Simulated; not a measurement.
Computed with DFT PBE, scalar-relativistic, plane waves, PAW. All cells share a 420 eV cutoff and Γ-centred k meshes spaced about 0.3 Å⁻¹ or finer (0.25 for metals, 2π included). No spin polarisation in the final relaxations.

These are static total energies at zero pressure. All come from trial cells, and lower structures may exist.

Problem. Which of these relaxed structures of HfTi2S5 is the lowest in energy?
A.

Space group P3m1 (No. 156). a = 3.525 Å, b = 3.525 Å, c = 16.021 Å, α = 90.00°, β = 90.00°, γ = 120.00°
```json
{"atom": "Hf", "site": "1a", "symmetry": "3m.", "x": "0.0000", "y": "0.0000", "z": "0.9087"}
{"atom": "Ti", "site": "1b", "symmetry": "3m.", "x": "0.3333", "y": "0.6667", "z": "0.4980"}
{"atom": "Ti", "site": "1c", "symmetry": "3m.", "x": "0.6667", "y": "0.3333", "z": "0.0954"}
{"atom": "S", "site": "1c", "symmetry": "3m.", "x": "0.6667", "y": "0.3333", "z": "0.4124"}
{"atom": "S", "site": "1a", "symmetry": "3m.", "x": "0.0000", "y": "0.0000", "z": "0.5840"}
{"atom": "S", "site": "1a", "symmetry": "3m.", "x": "0.0000", "y": "0.0000", "z": "0.1789"}
{"atom": "S", "site": "1c", "symmetry": "3m.", "x": "0.6667", "y": "0.3333", "z": "0.8161"}
{"atom": "S", "site": "1b", "symmetry": "3m.", "x": "0.3333", "y": "0.6667", "z": "0.0065"}
```

B.

Space group P-3m1 (No. 164). a = 3.552 Å, b = 3.552 Å, c = 16.248 Å, α = 90.00°, β = 90.00°, γ = 120.00°
```json
{"atom": "Hf", "site": "1b", "symmetry": "-3m.", "x": "0.0000", "y": "0.0000", "z": "0.5000"}
{"atom": "Ti", "site": "2d", "symmetry": "3m.", "x": "0.3333", "y": "0.6667", "z": "0.0885"}
{"atom": "S", "site": "2d", "symmetry": "3m.", "x": "0.3333", "y": "0.6667", "z": "0.4082"}
{"atom": "S", "site": "2d", "symmetry": "3m.", "x": "0.6667", "y": "0.3333", "z": "0.1702"}
{"atom": "S", "site": "1a", "symmetry": "-3m.", "x": "0.0000", "y": "0.0000", "z": "0.0000"}
```

C.

Space group P4/mmm (No. 123). a = 4.348 Å, b = 4.348 Å, c = 6.624 Å, α = 90.00°, β = 90.00°, γ = 90.00°
```
atom  site  symmetry       x       y       z
  Hf    1d     4/mmm  0.5000  0.5000  0.5000
  Ti    1a     4/mmm  0.0000  0.0000  0.0000
  Ti    1c     4/mmm  0.5000  0.5000  0.0000
   S    4i      2mm. 0.0000  0.5000  0.7889
   S    1b     4/mmm  0.0000  0.0000  0.5000
```

Solution. B. It has space group P-3m1 (No. 164); the next, A, with space group P3m1 (No. 156), lies 64 meV/atom higher. Counting S atoms around Hf and Ti (those within 1.25 times the shortest such distance or 1.15 times the sum of covalent radii), the lowest and the next both have Hf 6, Ti 6.

No dispersion correction is applied, so the spacing and binding between layers, chains or molecules are poorly described (P-3m1, P3m1), and this can change margins and order among such cells. These runs have no spin–orbit coupling, which can matter for Hf. With atoms moved at random, P3m1 came back. The P-3m1 cell has imaginary phonons, to 80i cm⁻¹ on its k mesh, which in a cell without a gap can be an artefact. Without a clear test, and held by symmetry: P4/mmm. Some types were kept out of the candidates beforehand, so the set may lack a known form.

Time and hardware: 6 of the runs behind this (PBE cell relaxation; inputs of 8 atoms) took 32 s to 3 min of wall time each (median 1.8 min), on one thread of Intel Xeon Platinum 8488C (Sapphire Rapids). Launch command: `dft run input.yaml --threads 1 --pin off --max-ram 2560MiB --backend cpu --events-out ev --progress --plain --runs-dir out`. The hosts were shared, so the times are rough. The program was a development build.
